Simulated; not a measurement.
Theory: DFT PBE, scalar-relativistic, plane waves, PAW. Settings: cutoff 420 eV, Γ-centred meshes spaced at most about 0.3 Å⁻¹, and about 0.25 Å⁻¹ or finer for metals (2π included), Gaussian smearing. Spin is collinear in cells that carry moments; the others ran without spin or lost their moments.

All energies are static (0 K, no zero-point motion).

Question: Which of these relaxed structures of Sc7W is the lowest in energy?
A.
(parallel moments up to 0.3 μB)
```
CELL_PARAMETERS angstrom
3.19701 0.00000 0.00000
-1.59850 2.76869 0.00000
0.00000 0.00000 20.69990
ATOMIC_POSITIONS crystal
Sc 0.33333 0.66667 0.11004
Sc 0.33333 0.66667 0.88996
Sc 0.00000 0.00000 0.24304
Sc 0.33333 0.66667 0.37104
Sc 0.00000 0.00000 0.50000
Sc 0.00000 0.00000 0.75696
Sc 0.33333 0.66667 0.62896
W 0.00000 0.00000 0.00000
```

B.
(no moments)
```
CELL_PARAMETERS angstrom
-3.55059 3.55059 3.55059
3.55059 -3.55059 3.55059
3.55059 3.55059 -3.55059
ATOMIC_POSITIONS crystal
Sc 0.50000 0.50000 0.50000
Sc 0.00000 0.00000 0.50000
Sc 0.00000 0.50000 0.00000
Sc 0.50000 0.00000 0.00000
Sc 0.00000 0.50000 0.50000
Sc 0.50000 0.00000 0.50000
Sc 0.50000 0.50000 0.00000
W 0.00000 0.00000 0.00000
```

C.
(no moments)
```
CELL_PARAMETERS angstrom
0.00000 4.46904 4.46904
4.46904 0.00000 4.46904
4.46904 4.46904 0.00000
ATOMIC_POSITIONS crystal
Sc 0.50000 0.50000 0.50000
Sc 0.50000 0.00000 0.00000
Sc 0.00000 0.50000 0.00000
Sc 0.00000 0.00000 0.50000
Sc 0.00000 0.50000 0.50000
Sc 0.50000 0.00000 0.50000
Sc 0.50000 0.50000 0.00000
W 0.00000 0.00000 0.00000
```

Answer: A. The next of these, C, lies 20 meV/atom higher. Forms: A P-6m2; C Fm-3m; B Im-3m. Counting all near atoms (those within 1.25 times the shortest distance at each site; a plus sign parts nearer from farther groups): A has Sc 12, W 12; C has Sc 12, W 12; B has Sc 8+6, W 8+6. All come from invented guesses. The lowest form computed isn't among them: it has space group P-3m1 (No. 164), 23.4 Å³/atom and lies 57 meV/atom below the best shown. Even the lowest of the cells shown lies +0.16 eV/atom against the elements.

For metals, differences of a few meV/atom aren't resolved. Spin–orbit coupling, which can matter for W, is left out. The magnetic state reached may not be the lowest. Cells relaxed within their symmetry can be saddle points. Some types were kept out of the candidates beforehand, so the set may lack a known form.
